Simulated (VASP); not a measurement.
From an unnamed-code input to VASP: MgTe (strained rocksalt)

Unnamed-code input

```yaml
crystal:
  lattice:
    - [0.0, 2.9754042787, 3.1241744926]
    - [2.9754042787, 0.0, 3.1241744926]
    - [2.9754042787, 2.9754042787, 0.0]
  atoms:
    - { symbol: Mg, position: [0.0, 0.0, 0.0] }
    - { symbol: Te, position: [0.5, 0.5, 0.5] }
kpoints:
  mp_grid: { grid: [8, 8, 8] }
  band_path:
    path:
      - [0.0, 0.0, 0.0]
      - [0.5, 0.0, 0.5]
      - [0.625, 0.25, 0.625]
      - [0.375, 0.375, 0.75]
      - [0.5, 0.5, 0.5]
      - [0.5, 0.25, 0.75]
      - [0.0, 0.5, 0.5]
    npoints: 1
hamiltonian:
  xc: r2scan
scf:
  occupations: { method: fixed }
  n_extra_bands: 4
output:
  forces: true
  stress: true
  eigenvalues: true
  write_density: true
  write_potential: true
  elf: true
  volumetric_format: npy
```

**Question.** Write VASP inputs for this cell and level of theory.

**Answer.** 

INCAR

```
ISIF = 2
NBANDS = 11
IBRION = -1
METAGGA = R2SCAN
ISMEAR = 0
LCHARG = .TRUE.
SIGMA = 0.01
NELM = 120
LELF = .TRUE.
LREAL = .FALSE.
LWAVE = .FALSE.
NSW = 0
ENCUT = 520
PREC = Accurate
EDIFF = 1E-7
ALGO = Normal
LASPH = .TRUE.
```

KPOINTS

```
KPOINTS created by Atomic Simulation Environment
0
Gamma
8 8 8
0 0 0
```

KPOINTS_OPT

```
special points
7
Reciprocal
0.0000000000 0.0000000000 0.0000000000 1
0.5000000000 0.0000000000 0.5000000000 1
0.6250000000 0.2500000000 0.6250000000 1
0.3750000000 0.3750000000 0.7500000000 1
0.5000000000 0.5000000000 0.5000000000 1
0.5000000000 0.2500000000 0.7500000000 1
0.0000000000 0.5000000000 0.5000000000 1
```

POSCAR

```
Mg Te
 1.0000000000000000
     0.0000000000000000    2.9754042787000001    3.1241744925999999
     2.9754042787000001    0.0000000000000000    3.1241744925999999
     2.9754042787000001    2.9754042787000001    0.0000000000000000
 Mg  Te
   1   1
Cartesian
  0.0000000000000000  0.0000000000000000  0.0000000000000000
  2.9754042787000001  2.9754042787000001  3.1241744925999990
```

VASP ran with the recommended PBE PAW datasets (8 valence electrons in the cell). Other inputs would serve too.

```json
{"": "gap between bands v and c", "unnamed code": "0.73 eV", "VASP": "0.69 eV"}
{"": "least direct gap", "unnamed code": "2.46 eV", "VASP": "2.43 eV"}
{"": "pressure", "unnamed code": "-2.0 GPa", "VASP": "-2.2 GPa"}
```

Datasets and cutoffs are each program's own. VASP's cell holds 8 valence electrons and the unnamed code's 26. The unnamed code's stress includes a Pulay correction; VASP's doesn't.

Timing: the r2SCAN single point behind this (2 atoms in its input) needed 77 s (wall time) on one MPI rank of Intel Xeon Platinum 8488C. Command: `mpirun -np 1 vasp_std`. The host was shared, so the time is rough.
